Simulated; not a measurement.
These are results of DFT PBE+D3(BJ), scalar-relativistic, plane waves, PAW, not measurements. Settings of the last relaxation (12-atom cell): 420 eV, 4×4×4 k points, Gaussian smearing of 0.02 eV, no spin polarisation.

Formation energies are uncorrected and count from the elements' standard states at the same level.

Question: Give a relaxed trial structure of a triclinic semiconductor that holds Cl and 1 more element, with a gap near 2.8 eV, a formation energy near −0.91 eV/atom and a density near 2.8 g/cm³, in a cell of 12 atoms. Its symmetry should be P-1 (No. 2).

Answer: GeCl2, space group P-1 (No. 2). Around Ge on its first site lie 2 Cl at 2.41–2.47 Å, 1 Cl at 2.63 Å and 1 Cl at 2.87 Å; Ge on its second site has 1 Cl at 2.34 Å and 2 Cl at 2.54–2.55 Å; Cl on its first site is surrounded by 2 Ge at 2.54–2.63 Å; Cl on its second site is surrounded by 1 Ge at 2.34 Å; 2 more sites not described.

```
CELL_PARAMETERS angstrom
6.36057 0.00000 0.00000
1.34711 6.91316 0.00000
2.63727 -0.32594 7.68376
ATOMIC_POSITIONS crystal
Ge 0.98284 0.28388 0.36357
Ge 0.98602 0.23951 0.86926
Ge 0.01398 0.76049 0.13074
Ge 0.01716 0.71612 0.63643
Cl 0.74914 0.18288 0.17819
Cl 0.74138 0.13745 0.74283
Cl 0.74540 0.59971 0.45009
Cl 0.76893 0.58778 0.89825
Cl 0.25460 0.40029 0.54991
Cl 0.23107 0.41222 0.10175
Cl 0.25862 0.86255 0.25717
Cl 0.25086 0.81712 0.82181
```

* Volume per atom: 28.2 Å³
* Density: 2.8 g/cm³
* Energy over the elements: −0.911 eV/atom
* Gap on the 4×4×4 mesh of the 12-atom cell: 2.84 eV

It was reached by relaxing an invented guess, and it needn't be the stable form of this composition. Other answers may fit too; this one was computed.

Kohn–Sham gaps at this level usually fall short of measured ones. This cell was reached by moving the atoms of another relaxed cell at random and relaxing again, last within the group found; it had no such test of its own.

Wall-clock times with 12 atoms in the input, where recorded: PBE+D3(BJ) single point, 8.2 s; PBE+D3(BJ) cell relaxation, 1.9 min. They ran on 4 threads of Arm Neoverse V1. Launch command: `dft run input.yaml --threads 4 --pin off --max-ram 8192MiB --backend cpu --events-out ev --progress --plain --runs-dir out`. The times give a sense of scale, and aren't a controlled comparison. The hosts were shared, so the times are rough. The program was a development build.
